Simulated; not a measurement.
# GdAl (P4/mmm, relaxed from a CsCl start): equation of state

An exercise on one series of results from a longer session: the logs are not shown, and one member is left open.

Computed with an electronic-structure code (DFT PBE+U (U_eff = 6 eV on Gd 4f), scalar-relativistic, plane waves, PAW, unless a step's input says otherwise).

1 further run of the same task is left out (it didn't finish). Runs told in other sessions of the task aren't counted.

### The structure to begin with

Symmetry: P4/mmm, No. 123, tetragonal system. The conventional cell has a = 3.629 Å, b = 3.629 Å, c = 3.671 Å, α = 90.00°, β = 90.00°, γ = 90.00°. Gd (site symmetry 4/mmm) is surrounded by 8 Al at 3.15 Å. Al (site symmetry 4/mmm) is surrounded by 8 Gd at 3.15 Å.

As a file:

```
Gd Al
1.0
     3.62859    0.00000    0.00000
     0.00000    3.62859    0.00000
     0.00000    0.00000    7.34196
Gd Al
2 2
Direct
  0.00000 0.00000 0.00000
  0.00000 0.00000 0.50000
  0.50000 0.50000 0.25000
  0.50000 0.50000 0.75000
```

This cell comes from an earlier session at PBE+U (U_eff = 6 eV on Gd 4f): 24.167 Å³/atom at 0.00 GPa, on a 8×8×4 mesh. The large moments point both ways and cancel.

Volume factors to run: 0.980, 1.020, 0.960, 1.040, 1.070, 1.100, 0.945.

Set-up of the first run:

input.yaml

```yaml
crystal:
  lattice:
    - [3.6042319873, 0.0, 0.0]
    - [0.0, 3.6042319873, 0.0]
    - [0.0, 0.0, 7.2926855385]
  atoms:
    - { symbol: Gd, position: [0.0, 0.0, 0.0], spin: 7.95 }
    - { symbol: Al, position: [0.5, 0.5, 0.2499979899] }
    - { symbol: Gd, position: [0.0, 0.0, 0.5], spin: -7.95 }
    - { symbol: Al, position: [0.5, 0.5, 0.7500020101] }
basis:
  ecutwfc: 420
  ecutrho_ratio: 4
kpoints:
  mp_grid: { grid: [8, 8, 4] }
hamiltonian:
  xc: pbe
  hubbard:
    sites:
      - { species: Gd, l: f, u_eff: 6.0, starting_ns: start.occupation_matrices }
    ns_hold: { iters: 6 }
scf:
  occupations: { method: gaussian, width: 0.05 }
  lower_state_search: "off"
output:
  forces: true
  stress: true
  eigenvalues: true
  populations: true
magnetization:
  spin_polarized: true
relax:
  f_tol: 0.01
  max_steps: 40
  cell: { stress_tol: 0.1, fix: [volume] }
```

start.occupation_matrices holds the open shells' occupation matrices from the neighbouring geometry.

The run is started by

```bash
dft run input.yaml --threads 2 --pin off --max-ram 2662MiB --backend cpu --events-out ev --progress --plain --runs-dir out
```

Among the steps run: At 0.980 of the relaxed volume; Scaling the volume by 1.020; Volume × 0.960; Scaling the volume by 1.040; Scaling the volume by 1.070; Volume × 1.100; Scaling the volume by 0.945.

One of the session's tables, all rows but one given; the rest of the session is left out.

It belongs to the step «The fit». 

| volume (Å³/atom) | energy (meV/atom) | pressure (GPa) | moment of atom 1 (μB) |
| --- | --- | --- | --- |
| 22.838 | 15.00 | 3.81 | 7.21 |
| 23.201 | ? | ? | ? |
| 23.684 | 1.84 | 1.27 | 7.22 |
| 24.167 | 0.00 | 0.00 | 7.22 |
| 24.651 | 1.84 | -1.14 | 7.23 |
| 25.134 | 6.86 | -2.14 | 7.24 |
| 25.859 | 19.68 | -3.47 | 7.25 |
| 26.584 | 37.80 | -4.61 | 7.26 |

Estimate the missing values for volume (Å³/atom) = 23.201.

Worked estimate for «energy (meV/atom)». A straight line through the neighbours (22.838, 15.00) and (23.684, 1.84) gives 15.00 + (1.84 − 15.00) × (23.201 − 22.838) / (23.684 − 22.838) = 9.35; a parabola fitted to 3 rows on both sides gives 7.80.

As computed: energy (meV/atom): 7.72; pressure (GPa): 2.66; moment of atom 1 (μB): 7.21. In «energy (meV/atom)» the line misses by +1.63 and the parabola by +0.08.

Caveats from the session: Warnings in the runs' records: filled band counts differ across k points, anti translation declined, stability check not made.

Run times: 8 of the runs behind this (inputs of 4 atoms) needed 32 to 78 s of wall time each (median 39 s), on 2 threads of Arm Neoverse V2. The hosts were shared, and the program was a development build.
